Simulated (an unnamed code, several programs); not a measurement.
B2SbP, ordered on the zincblende lattice (R3m) with 4 atoms a cell, relaxed with r2SCAN in the unnamed code (plane waves, PAW): the symmetry is R3m (No. 160, trigonal); a = 3.468 Å, c = 17.061 Å in the conventional setting, 14.81 Å³ an atom. Around P lie 4 B at 1.93–2.09 Å; around Sb lie 4 B at 2.18–2.29 Å; around B lie 3 P at 2.09 Å and 1 Sb at 2.29 Å; around B lie 1 P at 1.93 Å and 3 Sb at 2.18 Å. The cell was then scaled with its shape and fractional coordinates held, which makes it stiffer than a relaxed compression. Note: simulated data, non-magnetic, for a generated structure that need not be the stable one.

| V (Å³/atom) | E (meV/atom) |
| --- | --- |
| 13.921 | 24.04 |
| 14.366 | 5.69 |
| 14.810 | 0.00 |
| 15.699 | 19.68 |

(1) Pass a cubic E = c₀ + c₁u + c₂u² + c₃u³, with u = V − 14.699 Å³, through these points.

(2) Where is the minimum, and what bulk modulus follows?

(3) Predict the energy and the pressure at the withheld volume, 15.254 Å³.

## Answers

(1) c₀ = 0.33, c₁ = -6.157, c₂ = 28.736, c₃ = -3.2330 (meV and Å³).

(2) dE/du = 0 at u = +0.109, so V₀ = 14.81 Å³. B = V₀ d²E/dV² = 14.81 × (2c₂ + 6c₃u) = 14.81 × 55.355 = 820 meV/Å³, and 1 meV/Å³ is 0.16022 GPa: 131 GPa. A third-order Birch-Murnaghan fit to all five points gives 14.81 Å³ and 130 GPa.

(3) With u = +0.555: E ≈ 5.21 meV and P = −dE/dV ≈ -3.65 GPa. The run gives 5.18 meV and, from its stress, -3.63 GPa.

Time and hardware: 5 of the runs behind this (r2SCAN single point; inputs of 4 atoms) needed 3 to 3.5 s of wall time each (median 3.2 s), on 2 threads of AMD EPYC 9R45 (Zen 5). Launch command: `dft run input.yaml --threads 2 --pin off --max-ram 2764MiB --backend cpu --events-out ev --progress --plain --runs-dir out`. The hosts were shared with other jobs. The unnamed code was a development build.
